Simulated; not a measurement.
This Tl3O structure is the end of a relaxation. The cell was found from a structure generator's guess, not taken from experiment.

Method: DFT PBE, scalar-relativistic, plane waves, PAW. Cutoff 420 eV, Γ-centred mesh, Gaussian smearing, no spin polarisation.

```
Tl O
1.0
     7.04663    0.00000    0.00000
    -3.52332    6.10256    0.00000
     0.00000    0.00000    3.31175
Tl O
3 1
Cartesian
  1.8041 3.0268 0.0000
  3.5233 0.0490 0.0000
  5.2426 3.0268 0.0000
  3.5233 2.0342 1.6559
```

Formation energies are uncorrected and refer to the elements' standard structures at the same level (O₂ as a molecule).

**Question.** What space group does it have?

**Answer.** P-6m2 (No. 187). Conventional cell: a = 7.047 Å, c = 3.312 Å. Tl has 2 O at 2.59 Å; O is surrounded by 6 Tl at 2.59 Å and 2 O at 3.31 Å.

**Question.** How far does it lie from the elements in energy?

**Answer.** −0.23 eV/atom.

**Question.** Is it a metal?

**Answer.** Yes, bands cross the Fermi level on the 6×6×12 mesh.

The last run used a 6×6×12 mesh (in the run's order of axes) for its 4-atom cell and Gaussian smearing of 0.10 eV. Spin–orbit coupling, which can matter for Tl, is left out. An odd number of electrons in the primitive cell allows no gap without spin; a larger cell or a magnetic state could open one. Symmetry constrained the relaxation, so the result can be a saddle point. Another cell of the same search, in P-1, lies 163 meV/atom lower, so this cell isn't the stable form at this level.

Cost: 3 of the runs behind this (PBE cell relaxation; inputs of 4 atoms) took 79 s to 3.1 min of wall time each, on one thread of Intel Xeon at 2.7 GHz. Launch command: `dft run input.yaml --threads 1 --pin off --max-ram 2560MiB --backend cpu --events-out ev --progress --plain --runs-dir out`. The hosts were shared, so the times are rough. The program was a development build.
